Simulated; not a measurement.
# LaPd3: the cost of one run

Method: DFT revPBE, scalar-relativistic, plane waves, PAW.

### 1 The system as given

Symmetry: Pm-3m, No. 221, cubic system. Conventional cell: a = 4.228 Å, b = 4.228 Å, c = 4.228 Å, α = 90.00°, β = 90.00°, γ = 90.00°. La (site symmetry m-3m) has 12 Pd at 2.99 Å as nearest neighbours. Pd (site symmetry 4/mmm) has 4 La at 2.99 Å and 8 Pd at 2.99 Å as nearest neighbours.

Coordinates:

```
La Pd
1.0
     4.22800    0.00000    0.00000
     0.00000    4.22800    0.00000
     0.00000    0.00000    4.22800
La Pd
1 3
Direct
  0.00000 0.00000 0.00000
  0.00000 0.50000 0.50000
  0.50000 0.50000 0.00000
  0.50000 0.00000 0.50000
```

An earlier run on this cell at PBE gave 0.54 GPa at 18.895 Å³/atom (6×6×6 mesh), no gap.

### 2 At the given cell

input.yaml

```yaml
crystal:
  lattice:
    - [4.2279988746, 0.0, 0.0]
    - [0.0, 4.2279988746, 0.0]
    - [0.0, 0.0, 4.2279988746]
  atoms:
    - { symbol: La, position: [0.0, 0.0, 0.0] }
    - { symbol: Pd, position: [0.0, 0.5, 0.5] }
    - { symbol: Pd, position: [0.5, 0.5, 0.0] }
    - { symbol: Pd, position: [0.5, 0.0, 0.5] }
basis:
  ecutwfc: 420
  ecutrho_ratio: 4
kpoints:
  mp_grid: { grid: [6, 6, 6] }
hamiltonian:
  xc: revpbe
scf:
  occupations: { method: gaussian, width: 0.05 }
output:
  forces: true
  stress: true
  eigenvalues: true
```

Started as:

```bash
$ dft run input.yaml --threads 4 --pin off --max-ram 6144MiB --backend cpu --events-out ev --progress --plain --runs-dir out
```

**Question.** How long does this run take on 4 threads of Arm Neoverse V1, shared host, and how much memory does it need?

About 1.1 s, with a peak of 0.38 GiB.
